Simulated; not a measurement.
# 6 guesses for In₃GeO₂ and where they end

The calculation used DFT PBE, scalar-relativistic, plane waves, PAW. Settings: cutoff 420 eV, Γ-centred meshes spaced at most about 0.3 Å⁻¹, and about 0.25 Å⁻¹ or finer for metals (2π included), Gaussian smearing. No spin polarisation in the final relaxations.

Each guess was relaxed in cell and atoms at zero pressure, within the symmetry of its start. Temperature and zero-point effects are left out. Coordination counts O atoms around Ge and In (those within 1.25 times the shortest such distance or 1.15 times the sum of covalent radii; a plus sign parts nearer from farther groups; the shortest distance is added where it is long for a bond; a slash parts the counts of unlike sites).

```
guess      made from  start group  V start (Å³/atom)  end group  V end (Å³/atom)              coordination at the end  gap on mesh (eV)  E over the lowest end (meV/atom)
    1  Eu2CuSi3 type        P-6m2               20.1      P-6m2             19.6     In 6 from 3.1 Å, Ge 6 from 3.1 Å                 0                               964
    2    random cell       P4/mmm               22.2     P4/mmm             29.7   In 4/4 from 3.8 Å, Ge 4 from 2.2 Å                 0                               409
    3    random cell         P4mm               21.7       P4mm             30.9                       In 1+1/2, Ge 1                 0                               249
    4  LaAl2Cu3 type         Cmmm               19.0       Cmmm             20.8   In 4/4 from 3.8 Å, Ge 8 from 4.1 Å                 0                                 0
    5    YB2Ir3 type       P6/mmm               18.7          ?                ?                                    ?                 ?                                 ?
    6    random cell         P6mm               19.7       P6mm             19.4  In 1/6 from 2.9 Å, Ge 12 from 3.9 Å                 0                               493
```

Guess 5 as it starts:

```
In Ge O
1.0
     6.07092    0.00000    0.00000
    -3.03546    5.25757    0.00000
     0.00000    0.00000    3.51763
In Ge O
3 1 2
Direct
  0.50000 0.00000 0.50000
  0.00000 0.50000 0.50000
  0.50000 0.50000 0.50000
  0.00000 0.00000 0.00000
  0.66667 0.33333 0.00000
  0.33333 0.66667 0.00000
```

Problem. Predict the end of this guess and its energy over the lowest end.

Solution. It ends in space group P6/mmm (No. 191), with a = 6.325 Å, c = 3.273 Å, 18.9 Å³/atom and no gap. It lies 0.32 eV/atom over the lowest end, above guess 3 and below guess 2. The shortest distance is 2.45 Å (In–O) in this end and 2.25 Å (In–O) in the lowest (guess 4).

```
In Ge O
1.0
     6.32487    0.00000    0.00000
    -3.16244    5.47750    0.00000
     0.00000    0.00000    3.27274
In Ge O
3 1 2
Cartesian
  3.1624 0.0000 1.6364
  -1.5812 2.7388 1.6364
  1.5812 2.7388 1.6364
  0.0000 0.0000 0.0000
  3.1624 1.8258 0.0000
  0.0000 3.6517 0.0000
```

The zero of energy is the elements' standard structures at the same level (O₂ as a molecule); no fitted shifts are applied.

Problem. Is the lowest end bound against the elements?

Solution. Yes: its formation energy is −0.55 eV/atom. A negative formation energy is needed for stability but isn't enough: competing phases decide.

In Cmmm, P4mm, P6/mmm, P4/mmm, P6mm and others an odd number of electrons in the primitive cell allows no gap without spin; a larger cell or a magnetic state could open one. A magnetic state wasn't ruled out in cells without spin, among them P6/mmm, P4/mmm, P6mm, P-6m2. Cells relaxed within their symmetry can be saddle points. A lower structure may well exist outside this small set. Some structure types and database cells were kept out of the candidates from the start, so a known form may be missing.

Run times: 6 of the runs behind this (PBE cell relaxation; inputs of 6 atoms) took 88 s to 11 min of wall time each (median 4.1 min), on one thread of Arm Neoverse V1. Launch command: `dft run input.yaml --threads 1 --pin off --max-ram 2560MiB --backend cpu --events-out ev --progress --plain --runs-dir out`. The hosts were shared, and the program was a development build.
